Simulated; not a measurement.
XPS core lines in Sn₇Ru₃

Cell: a structure deposited in the COD, its atoms then relaxed with PBE in this cell; a hole's nearest image is 8.1 Å away.

Space group Im-3m (No. 229); a = 9.3532 Å.

| site | Wyckoff | site symmetry | x | y | z |
| --- | --- | --- | --- | --- | --- |
| Sn1 | 12d | -4m.2 | 0.2500 | 0.0000 | 0.5000 |
| Sn7 | 16f | .3m | 0.1611 | 0.1611 | 0.1611 |
| Ru15 | 12e | 4m.m | 0.3448 | 0.0000 | 0.0000 |

One atom of each set is listed; the run and its k-mesh use a cell of 20 atoms with edges of 8.10, 8.10, 8.10 Å.

Method: Kohn–Sham DFT, PBE, plane waves and PAW, scalar-relativistic, 420 eV cutoff, Γ-centred 4×4×4 k-points, Fermi–Dirac smearing 0.05 eV.

Each value is a total-energy difference between the cell with one core hole and the ground state (ΔSCF), counted from the Fermi energy. The valence electrons get no spin in the cell with the hole, so they can't polarise against the unpaired core electron; that puts absolute values high, by some tenths of an eV and in some cases by about 1 eV.

Q: Give the Sn 3d, Ru 3d lines of each distinct site.

A: 

```
 line  atom                          first shell  E_B (eV)  shift from the lowest of its kind (eV)  j = l + ½ / j = l − ½ (eV)
Sn 3d     1  4 Ru at 2.75 Å; also 4 Sn at 3.31 Å     484.2                                    0.09               480.8 / 489.2
Sn 3d     7  3 Ru at 2.74 Å, 4 Sn at 2.88–3.01 Å     484.1                                    0.00               480.7 / 489.1
Ru 3d    15  8 Sn at 2.74–2.75 Å, 1 Ru at 2.90 Å     278.4                                       –               276.7 / 280.9
```

For p, d and f shells E_B is the weighted mean of the two lines, whose splitting comes from the free atom's Dirac orbitals.

Shifts between sites are good to a few tenths of an eV; absolute PBE values can be off by an eV or more, and the 3d and 4f lines of heavy atoms by several eV. Multiplets, satellites and widths aren't calculated.

The run behind this (20 atoms in its input) took 9 min of wall time on one thread of Arm Neoverse V1. The command was `dft run input.yaml --threads 1 --pin off --max-ram 3072MiB --backend cpu --events-out ev --progress --plain --runs-dir out`. The host was shared, so the time is rough. The program was a development build.
